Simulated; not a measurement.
input.yaml

```yaml
crystal:
  lattice:
    - [2.8217590248, 0.0, 0.0]
    - [-1.4108795124, 2.4437149989, 0.0]
    - [0.0, 0.0, 4.7639180449]
  atoms:
    - { symbol: Pd, position: [0.3333333333, 0.6666666667, 0.25], spin: 0.322 }
    - { symbol: Pd, position: [0.6666666667, 0.3333333333, 0.75], spin: 0.322 }
hamiltonian:
  xc: blyp
  pseudopotentials:
    kind: paw
    paw:
      Pd: "pseudopotentials/Pd.paw"
basis:
  ecutwfc: 420
  fft_grid_basis: typed
kpoints:
  mp_grid: { grid: [14, 14, 8], shift: [0, 0, 0] }
magnetization:
  spin_polarized: true
scf:
  occupations: { method: fermi_dirac, width: 0.05 }
  lower_state_search: "off"
output:
  stress: true
  write_density: true
  write_potential: true
  elf: true
  volumetric_format: npy
```

and its output:

```
Engine: dft, aarch64-unknown-linux-gnu
Pseudopotentials: kind: paw
Pseudopotential: Pd, paw, valence charge 18, recommended cutoff 420 eV (normal) 
Functional definition: BLYP
  parameter beta = 0.0042
  parameter a = 0.04918
  parameter b = 0.132
  parameter c = 0.2533
  parameter d = 0.349
  exchange = b88_x(beta = beta)
  correlation = lyp_c(a = a, b = b, c = c, d = d)
Crystal: 2 atoms, lattice volume = 32.850 Å³
Basis set: ecut = 420 eV, 651 PW (Γ), exchange–correlation on 40×40×64 points (8 copies of the dense FFT grid, shifted against one another)
Bands: 23, of which v1, the nominal top of the filled ones, is band 18 counted from 1 (17 counted from 0)
Symmetry: 24 space group operations
Space group: P63/mmc (ITA 194), of the structure as read, at distance tolerance 3.2e-5 Å
Magnetic group: BNS 194.263 (UNI 1493), of the structure as read, at distance tolerance 3.2e-5 Å
k-points: 120 of 1568
Non-local potential: Pd, projectors of the file, l = 0: 2, l = 1: 2, l = 2: 2, l = 3: 1
PAW form: soft (Blöchl's): semilocal exchange-correlation on the pseudo side does not see the compensation charge
PAW frozen core: Pd, regenerated for the run's functional, and the local potential with it (the file was generated under x = pbe(κ = 0.804, μ = 0.2195149727645171), c = pbe(β = 0.06672455060314922))
PAW one-centre angular grid: Pd, 590 points (default); XC on 64 Gauss nodes
Initial density: superposition of atomic densities (chi_scale 0.1, normalization cell)
Starting moments: Σ|m| = 0.644 μB on 2 of 2 sites
Initial wavefunctions: pseudopotential atomic-orbital guess
Functional: x = b88, c = lyp
SCF iter   1: F=—  HF=-13976.968700 eV  |F-HF|=—  |Δ(HF+E_count)|=         —  Δρ=7.23e-2 (↑7.23e-2 ↓6.98e-2)  dr2=6.92e0  dr2_m=4.61e-3  M=0.572 μB ∫|m|=0.583 μB  β_m=0.30  ethr=3.10e-3  ⟨swp⟩=5.3  Hψ=24073  notcnv=0
spin=Collinear: Kerker preconditioning applied to the charge; magnetization (m = ρ↑ − ρ↓) channel mixes plain (no charge-response kernel on spin).
SCF iter   2: F=—  HF=-13975.699372 eV  |F-HF|=—  |Δ(HF+E_count)|=    1.27e0  Δρ=3.97e-2 (↑3.90e-2 ↓3.97e-2)  dr2=2.13e0  dr2_m=2.30e-3  M=0.584 μB ∫|m|=0.599 μB  β_m=0.30  ethr=3.10e-3  ⟨swp⟩=2.3  Hψ=10892  notcnv=0  defer=76
SCF iter   3: F=—  HF=-13975.147807 eV  |F-HF|=—  |Δ(HF+E_count)|=   5.52e-1  Δρ=1.47e-2 (↑1.22e-2 ↓1.47e-2)  dr2=9.66e-2  dr2_m=1.68e-3  M=0.590 μB ∫|m|=0.608 μB  β_m=1.00  ethr=3.10e-3  ⟨swp⟩=2.1  Hψ=9149  notcnv=0  defer=76
SCF iter   4: F=—  HF=-13975.141505 eV  |F-HF|=—  |Δ(HF+E_count)|=   6.30e-3  Δρ=2.40e-3 (↑2.03e-3 ↓2.40e-3)  dr2=3.05e-3  dr2_m=3.42e-4  M=0.612 μB ∫|m|=0.638 μB  β_m=1.00  ethr=2.68e-4  ⟨swp⟩=2.0  Hψ=12380  notcnv=0  defer=93
SCF iter   5: F=—  HF=-13975.142304 eV  |F-HF|=—  |Δ(HF+E_count)|=   8.00e-4  Δρ=1.83e-3 (↑1.83e-3 ↓1.63e-3)  dr2=1.17e-3  dr2_m=1.53e-4  M=0.630 μB ∫|m|=0.658 μB  β_m=1.00  ethr=8.47e-6  ⟨swp⟩=2.3  Hψ=7884  notcnv=0  defer=93
SCF iter   6: F=—  HF=-13975.143140 eV  |F-HF|=—  |Δ(HF+E_count)|=   8.36e-4  Δρ=6.44e-4 (↑5.23e-4 ↓6.44e-4)  dr2=5.34e-5  dr2_m=7.76e-5  M=0.643 μB ∫|m|=0.673 μB  β_m=1.00  ethr=3.26e-6  ⟨swp⟩=2.0  Hψ=9708  notcnv=0  defer=93
SCF iter   7: F=—  HF=-13975.143318 eV  |F-HF|=—  |Δ(HF+E_count)|=   1.78e-4  Δρ=5.01e-4 (↑3.85e-4 ↓5.01e-4)  dr2=3.22e-5  dr2_m=4.25e-5  M=0.653 μB ∫|m|=0.683 μB  β_m=1.00  ethr=1.48e-7  ⟨swp⟩=1.9  Hψ=6358  notcnv=0  defer=93
SCF iter   8: F=—  HF=-13975.143436 eV  |F-HF|=—  |Δ(HF+E_count)|=   1.18e-4  Δρ=3.22e-4 (↑3.22e-4 ↓2.99e-4)  dr2=2.97e-6  dr2_m=2.72e-5  M=0.661 μB ∫|m|=0.692 μB  β_m=0.30  ethr=8.95e-8  ⟨swp⟩=3.0  Hψ=11350  notcnv=0  defer=93
Mixer restart at iter 8: flushing history
spin-set hold released at iteration 8 (site moments contracting): the magnetisation degrees of freedom join the quasi-Newton model from the next iteration; the mixer history was flushed
SCF iter   9: F=—  HF=-13975.143550 eV  |F-HF|=—  |Δ(HF+E_count)|=   1.14e-4  Δρ=3.71e-4 (↑3.71e-4 ↓3.48e-4)  dr2=1.98e-6  dr2_m=3.79e-5  M=0.665 μB ∫|m|=0.696 μB  β_m=0.51  ethr=8.24e-9  ⟨swp⟩=2.0  Hψ=9547  notcnv=0  defer=93
SCF iter  10: F=—  HF=-13975.143707 eV  |F-HF|=—  |Δ(HF+E_count)|=   1.57e-4  Δρ=3.71e-4 (↑3.71e-4 ↓3.68e-4)  dr2=2.89e-7  dr2_m=4.10e-5  M=0.679 μB ∫|m|=0.711 μB  β_m=0.45  ethr=5.50e-9  ⟨swp⟩=2.0  Hψ=9894  notcnv=0  defer=93
SCF iter  11: F=—  HF=-13975.143739 eV  |F-HF|=—  |Δ(HF+E_count)|=   3.21e-5  Δρ=1.54e-4 (↑1.54e-4 ↓1.44e-4)  dr2=8.74e-8  dr2_m=6.64e-6  M=0.691 μB ∫|m|=0.725 μB  β_m=0.75  ethr=8.03e-10  ⟨swp⟩=3.1  Hψ=11331  notcnv=0  defer=93
iter 12 did not close the SCF: its close was put off for a magnetic moment that had not settled (scf_convergence_deferred on its scf_iter line)
SCF iter  12: F=-13975.143748 eV  HF=-13975.143748 eV  |F-HF|=3.30e-8  |Δ(HF+E_count)|=   8.95e-6  Δρ=1.92e-5 (↑1.92e-5 ↓1.39e-5)  dr2=6.73e-8  dr2_m=6.71e-8  M=0.701 μB ∫|m|=0.736 μB  β_m=0.84  ethr=2.43e-10  ⟨swp⟩=10.5  Hψ=37665  notcnv=0
iter 13 did not close the SCF: its close was put off for a magnetic moment that had not settled (scf_convergence_deferred on its scf_iter line)
SCF iter  13: F=-13975.143748 eV  HF=-13975.143748 eV  |F-HF|=1.86e-9  |Δ(HF+E_count)|=   8.21e-8  Δρ=4.45e-6 (↑4.45e-6 ↓3.60e-6)  dr2=1.04e-8  dr2_m=1.04e-9  M=0.700 μB ∫|m|=0.735 μB  β_m=0.88  ethr=1.87e-10  ⟨swp⟩=4.8  Hψ=28651  notcnv=0
iter 14 did not close the SCF: its close was put off for a magnetic moment that had not settled (scf_convergence_deferred on its scf_iter line)
SCF iter  14: F=-13975.143748 eV  HF=-13975.143748 eV  |F-HF|=8.48e-10  |Δ(HF+E_count)|=   3.48e-9  Δρ=2.77e-6 (↑2.72e-6 ↓2.77e-6)  dr2=8.52e-10  dr2_m=2.06e-9  M=0.700 μB ∫|m|=0.735 μB  β_m=0.94  ethr=2.89e-11  ⟨swp⟩=4.0  Hψ=28176  notcnv=0
SCF iter  15: F=-13975.143748 eV  HF=-13975.143748 eV  |F-HF|=7.28e-12  |Δ(HF+E_count)|=   2.00e-9  Δρ=3.72e-7 (↑2.34e-7 ↓3.72e-7)  dr2=8.77e-11  dr2_m=1.08e-11  M=0.701 μB ∫|m|=0.736 μB  ethr=2.37e-12  ⟨swp⟩=3.9  Hψ=24686  notcnv=0
SCF 1 converged in 15 iterations: F = -13975.143748 eV  dr2 = 8.77e-11
SCF converged after 15 iterations
Magnetization: 0.7005 μB (18.3503 up, 17.6497 down)
Absolute magnetization: 0.7355 μB (∫|ρ↑−ρ↓|, with the PAW one-centre terms)
Spin contamination: 0.0019 ħ² per cell (⟨S²⟩ above its minimum at these occupations)
Per-site moments (μB) at R_I (Å): [(0.3575643976403024, 1.1639755977455268), (0.35756439764030246, 1.1639755977455268)]
Free energy (F): -13975.143748 eV
Harris-Foulkes:  -13975.143748 eV  (|F-HF|=7.28e-12)
Internal energy: -13975.110027 eV  (E = F + TS)
E sigma→0 (E₀):  -13975.126887 eV
Entropy (-TS):   -0.033721 eV (-16.861 meV/atom)
Fermi energy:    17.593668 eV
--- Per-component energies (eV) ---
  E_band       = -339.040285
  E_kinetic    = 1026.228433
  E_local      = -3804.774216  (includes V_loc(G=0)·N_el)
  E_nonlocal   = 432.333924
  E_hartree    = 1537.987542
  E_xc         = -330.686587
  E_vxc        = -414.036846  (∫ρ·V_xc dr)
  E_paw        = -7536.233581  (= ΣΔE_a)
  E_vpaw       = -654.766669  (= ΣTr[D̂ρ^β])
  E_aug_tail   = 0.000342  (compensation charges beyond the density's cutoff)
  E_ewald      = -5300.139539
  E_core_change = 0.173656  (= ΣΔE_core)
  E_smearing   = -0.033721  (= −TS)
  E_closure    = 0.000000  (closes the sum)
  Σ components = -13975.143748   (vs F -13975.143748, Δ=0.00e0)
--- Stress (GPa, compression-positive) ---
        0.606260       0.000000      -0.000000
        0.000000       0.606260       0.000000
       -0.000000       0.000000      -0.640706
  P = ⅓ Tr σ = 0.1906 GPa (1.906 kbar)
--- Band table (eV; the first three rows and the last of 240) ---
  k-point 0 ↑: bands = ["-66.3203", "-66.2923", "-32.0971", "-31.9467", "-31.9467", "-31.9136", "-31.9136", "-31.8471", "11.3365", "12.9682", "14.8726", "15.1235", "15.1235", "15.3951", "15.3951", "16.0948", "16.0948", "17.2437", "17.2437", "18.7933", "23.5126", "34.8897", "35.9032"]
  k-point 1 ↑: bands = ["-66.3193", "-66.2934", "-32.0877", "-31.9455", "-31.9455", "-31.9149", "-31.9149", "-31.8568", "11.4587", "12.9869", "14.8474", "15.1013", "15.1013", "15.3633", "15.3633", "16.1736", "16.1736", "17.2254", "17.2254", "18.1524", "24.3528", "34.5887", "35.9912"]
  k-point 2 ↑: bands = ["-66.3162", "-66.2964", "-32.0609", "-31.9419", "-31.9419", "-31.9185", "-31.9185", "-31.8842", "11.8073", "13.0229", "14.7951", "15.0656", "15.0656", "15.2819", "15.2819", "16.3697", "16.3697", "16.9350", "17.1617", "17.1617", "26.1746", "33.9351", "35.6892"]
  k-point 119 ↓: bands = ["-65.9894", "-65.9894", "-31.8309", "-31.8309", "-31.7822", "-31.7822", "-31.6377", "-31.6377", "14.1791", "14.1791", "14.6955", "14.6955", "15.3581", "15.3581", "16.1946", "16.1946", "17.5758", "17.5758", "23.9356", "23.9356", "25.7913", "25.7913", "26.9653"]
```

Cost: the BLYP equation of state behind this (2 atoms in its input) took 11 s (wall time) on 2 threads (processor not recorded). The program was a development build.
